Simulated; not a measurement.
The calculation used DFT PBE, scalar-relativistic, plane waves, PAW. Settings: cutoff 420 eV, Γ-centred meshes spaced at most about 0.3 Å⁻¹, and about 0.25 Å⁻¹ or finer for metals (2π included), Gaussian smearing. No spin polarisation.

All energies are static (0 K, no zero-point motion).

**Question.** Order these relaxed structures of Mo2Ru3 by energy, lowest first, with the energy over the lowest of them.
A.

```
CELL_PARAMETERS angstrom
2.20748 1.27449 4.39932
-2.20748 1.27449 4.39932
0.00000 -2.54898 4.39932
ATOMIC_POSITIONS crystal
Mo 0.80717 0.80717 0.80717
Mo 0.19284 0.19284 0.19284
Ru 0.39068 0.39068 0.39068
Ru 0.00000 0.00000 0.00000
Ru 0.60932 0.60932 0.60932
```

B.

```
CELL_PARAMETERS angstrom
2.76056 0.00000 0.00000
-1.38028 2.39071 0.00000
0.00000 0.00000 22.07388
ATOMIC_POSITIONS crystal
Mo 0.00000 0.00000 0.19714
Mo 0.00000 0.00000 0.39907
Mo 0.00000 0.00000 0.60093
Mo 0.00000 0.00000 0.80287
Ru 0.00000 0.00000 0.00000
Ru 0.33333 0.66667 0.09690
Ru 0.33333 0.66667 0.29842
Ru 0.33333 0.66667 0.50000
Ru 0.33333 0.66667 0.70158
Ru 0.33333 0.66667 0.90310
```

C.

```
CELL_PARAMETERS angstrom
2.75068 0.00000 0.00000
-1.37534 2.38216 0.00000
0.00000 0.00000 22.34337
ATOMIC_POSITIONS crystal
Mo 0.00000 0.00000 0.90032
Mo 0.00000 0.00000 0.09968
Mo 0.33333 0.66667 0.21031
Mo 0.33333 0.66667 0.78969
Ru 0.00000 0.00000 0.30801
Ru 0.00000 0.00000 0.50000
Ru 0.00000 0.00000 0.69199
Ru 0.33333 0.66667 0.00000
Ru 0.33333 0.66667 0.40518
Ru 0.33333 0.66667 0.59482
```

**Answer.** B (0 meV/atom), C (51 meV/atom), A (245 meV/atom). Forms: B P-6m2; C P-6m2; A R-3m. Counting all near atoms (those within 1.25 times the shortest distance at each site; a plus sign parts nearer from farther groups; a slash parts the counts of unlike sites): B has Mo 12, Ru 12; C has Mo 12, Ru 12; A has Mo 8+6, Ru 14/8+6. All come from invented guesses. Shaken at random and relaxed again, B came back. Even the lowest of the cells shown lies +0.06 eV/atom against the elements.

Cells without such a test can be saddle points. Some types were kept out of the candidates beforehand, so the set may lack a known form.
